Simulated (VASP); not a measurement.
Li2S (antifluorite), LDA relaxation of cell and atoms: the unnamed code's output and VASP's

Start cell

```
S Li
1.0
     0.00000    2.85283    2.85283
     2.85283    0.00000    2.85283
     2.85283    2.85283    0.00000
S Li
1 2
Direct
  0.00000 0.00000 0.00000
  0.25000 0.25000 0.25000
  0.75000 0.75000 0.75000
```

The unnamed code printed

```
basis re-selected at this cell: Δ(F+E_penalty+E_count) = +1.486e-4 eV, ΔP = +0.002 GPa vs the last step (what re-selecting the basis moved, of the pressure what is left beyond the Pulay correction that the steps carried, after the strain that the cell walked since its last selection, with what the two solves' SCF thresholds leave and, on support functions, any second-order correction that the steps lacked; it is no measure of the basis error at this ecutwfc). This SCF's stress stands 4.16e-3 GPa from its target on what of the cell is left free (relax.cell.stress_tol is 5.00e-2 GPa) and its largest allowed force component is 4.32e-17 eV/Å (relax.f_tol is 5.00e-3 eV/Å): within both
SCF converged after 4 iterations
Free energy (F): -1277.054953 eV
Harris-Foulkes:  -1277.054953 eV  (|F-HF|=1.64e-11)
Internal energy: -1277.054953 eV  (E = F + TS)
E sigma→0 (E₀):  -1277.054953 eV
Fermi energy:    4.209188 eV
--- Per-component energies (eV) ---
  E_band       = -170.831339
  E_kinetic    = 154.203031
  E_local      = -356.411000  (includes V_loc(G=0)·N_el)
  E_nonlocal   = -36.569644
  E_hartree    = 107.243569
  E_xc         = -119.433692
  E_vxc        = -117.955928  (∫ρ·V_xc dr)
  E_paw        = -606.013242  (= ΣΔE_a)
  E_vpaw       = -28.584926  (= ΣTr[D̂ρ^β])
  E_aug_tail   = 0.000032  (compensation charges beyond the density's cutoff)
  E_ewald      = -420.227204
  E_core_change = 0.153198  (= ΣΔE_core)
  E_smearing   = -0.000000  (= −TS)
  E_closure    = -0.000000  (closes the sum)
  Σ components = -1277.054953   (vs F -1277.054953, Δ=0.00e0)
--- Forces (eV/Å), atoms counted from 1 ---
  atom   1  S      0.00000000    -0.00000000     0.00000000
  atom   2  Li    -0.00000000    -0.00000000     0.00000000
  atom   3  Li     0.00000000     0.00000000     0.00000000
  max |Σ_I F_I| component: 2.31e-17 eV/Å
--- Stress (GPa, compression-positive) ---
       -0.004161      -0.000000      -0.000000
       -0.000000      -0.004161      -0.000000
       -0.000000      -0.000000      -0.004161
  P = ⅓ Tr σ = -0.0042 GPa (-0.042 kbar)
--- Relaxed structure (4 steps of the walk, 4 accepted, 1 SCFs on fresh bases) ---
  F+E_penalty+E_count = -1277.05495314 eV   max|allowed force component| = 4.318e-17 eV/Å   (the final SCF, on the basis selected at the relaxed cell)
  cell:  # Å, volume = 43.1371 Å³
    - [-2.8661467685037696e-34, 2.7836010372648543, 2.7836010372648543]
    - [2.7836010372648543, -1.9107645123358472e-34, 2.7836010372648543]
    - [2.7836010372648543, 2.7836010372648543, -7.706750199754582e-34]
  atoms:
    - { symbol: S, position: [-2.262036544640928e-34, 1.7205542215196278e-34, 2.3768964313636276e-34] }
    - { symbol: Li, position: [0.25, 0.25, 0.25] }
    - { symbol: Li, position: [0.7500000000000001, 0.7500000000000001, 0.7500000000000001] }
```

Datasets and cutoffs are each program's own. VASP's cell holds 12 valence electrons and the unnamed code's 12. LDA means the Perdew–Zunger form with relativistic exchange in VASP and the Perdew–Wang form in the unnamed code.

Question: What does VASP give for the same cell and level of theory?

Answer: relaxed cell vector lengths 3.933, 3.933, 3.933 Å; relaxed cell volume 43.00 Å³.

From OUTCAR

```
k-points           NKPTS =     29   k-points in BZ     NKDIM =     29   number of bands    NBANDS=     13

   NELECT =      12.0000    total number of electrons

   dimension x,y,z NGX =    32 NGY =   32 NGZ =   32
   dimension x,y,z NGXF=    64 NGYF=   64 NGZF=   64

  energy-cutoff  :      600.00
  volume of cell :       43.00
      direct lattice vectors                 reciprocal lattice vectors
     0.000000000  2.780710671  2.780710671    -0.179810149  0.179810149  0.179810149
     2.780710671  0.000000000  2.780710671     0.179810149 -0.179810149  0.179810149
     2.780710671  2.780710671  0.000000000     0.179810149  0.179810149 -0.179810149

 k-points in reciprocal lattice and weights: KPOINTS created by Atomic Simulation Env
   0.00000000  0.00000000  0.00000000       0.002
   0.12500000  0.00000000  0.00000000       0.016
   0.25000000  0.00000000  0.00000000       0.016
   0.37500000  0.00000000  0.00000000       0.016
   0.50000000  0.00000000  0.00000000       0.008
   0.12500000  0.12500000  0.00000000       0.012
   0.25000000  0.12500000  0.00000000       0.047
   0.37500000  0.12500000  0.00000000       0.047
   ...

 E-fermi :   2.2898

 k-point     1 :       0.0000    0.0000    0.0000
  band No.  band energies     occupation
      1     -41.2306      2.00000
      2     -41.1664      2.00000
      3      -9.3136      2.00000
      4       1.8583      2.00000
      5       1.8583      2.00000
      6       1.8583      2.00000
      7       6.3094      0.00000
      8       7.8932      0.00000
      9       7.8932      0.00000
     10       7.8932      0.00000
     11      13.1718      0.00000
     12      13.1718      0.00000
     13      14.3486      0.00000

 k-point     2 :       0.1250    0.0000    0.0000
  band No.  band energies     occupation
      1     -41.2279      2.00000
      2     -41.1684      2.00000
      3      -9.2503      2.00000
      4       1.1933      2.00000
      5       1.7554      2.00000
      6       1.7554      2.00000
      7       6.7351      0.00000
      8       8.1498      0.00000
      9       8.1498      0.00000
     10       8.3308      0.00000
     11      12.1136      0.00000
     12      12.1136      0.00000
     13      14.5559      0.00000

 k-point     3 :       0.2500    0.0000    0.0000
  band No.  band energies     occupation
      1     -41.2204      2.00000
      2     -41.1749      2.00000
      3      -9.0862      2.00000
      4      -0.0097      2.00000
      5       1.5363      2.00000
      6       1.5363      2.00000
      7       7.3692      0.00000
      8       8.4977      0.00000
      9       8.4977      0.00000
     10       9.3402      0.00000
     11      11.7311      0.00000
     12      11.7311      0.00000
     13      15.1566      0.00000

 k-point     4 :       0.3750    0.0000    0.0000
  band No.  band energies     occupation
      1     -41.2094      2.00000
      2     -41.1849      2.00000
      3      -8.9030      2.00000
      4      -0.9626      2.00000
      5       1.3482      2.00000
      6       1.3482      2.00000
      7       7.9066      0.00000
      8       8.3851      0.00000
      9       8.3851      0.00000
     10      10.1427      0.00000
     11      12.8817      0.00000
     12      12.8817      0.00000
     13      15.8516      0.00000

 k-point     5 :       0.5000    0.0000    0.0000
  band No.  band energies     occupation
      1     -41.1971      2.00000
      2     -41.1970      2.00000
      3      -8.8203      2.00000
      4      -1.3195      2.00000
      5       1.2774      2.00000
      6       1.2774      2.00000
      7       8.1428      0.00000
      8       8.2598      0.00000
      9       8.2598      0.00000
     10      10.4144      0.00000
     11      14.8707      0.00000
     12      14.8708      0.00000
     13      15.1403      0.00000

 k-point     6 :       0.1250    0.1250    0.0000
  band No.  band energies     occupation
      1     -41.2271      2.00000
      2     -41.1690      2.00000
      3      -9.2295      2.00000
      4       1.3309      2.00000
      5       1.5416      2.00000
      6       1.5416      2.00000
      7       6.8424      0.00000
      8       8.0485      0.00000
      9       8.4543      0.00000
     10       8.4543      0.00000
     11      11.1324      0.00000
     12      13.4377      0.00000
     13      14.9154      0.00000

 k-point     7 :       0.2500    0.1250    0.0000
  band No.  band energies     occupation
      1     -41.2215      2.00000
      2     -41.1738      2.00000
      3      -9.0996      2.00000
      4       0.3699      2.00000
      5       1.2647      2.00000
      6       1.4328      2.00000
      7       7.2050      0.00000
      8       8.4459      0.00000
      9       8.9650      0.00000
     10       8.9827      0.00000
     11      10.9360      0.00000
     12      13.1237      0.00000
     13      15.4804      0.00000

 ...

  Total        0.0108448      0.0108448      0.0108448      0.0000000      0.0000000      0.0000000
  in kB        0.4040482      0.4040482      0.4040482      0.0000000      0.0000000      0.0000000
  external PRESSURE =       0.4040482 kB  Pullay stress =       0.0000000 kB

 POSITION                                       TOTAL-FORCE (eV/Angst)
 -----------------------------------------------------------------------------------
      0.00000      0.00000      0.00000        -0.000000      0.000000      0.000000
      1.39036      1.39036      1.39036        -0.000000     -0.000000      0.000000
      4.17107      4.17107      4.17107         0.000000      0.000000     -0.000000
 -----------------------------------------------------------------------------------
    total drift:                                0.000000     -0.000000      0.000000

  FREE ENERGIE OF THE ION-ELECTRON SYSTEM (eV)
  ---------------------------------------------------
  free  energy   TOTEN  =       -13.0139865807 eV

  energy  without entropy=      -13.0139865807  energy(sigma->0) =      -13.01398658
```

The LDA relaxation behind this (3 atoms in its input) took 19 s (wall time) on one MPI rank of Intel Xeon Platinum 8488C. Command: `mpirun -np 1 vasp_std`. The host was shared, so the time is rough.
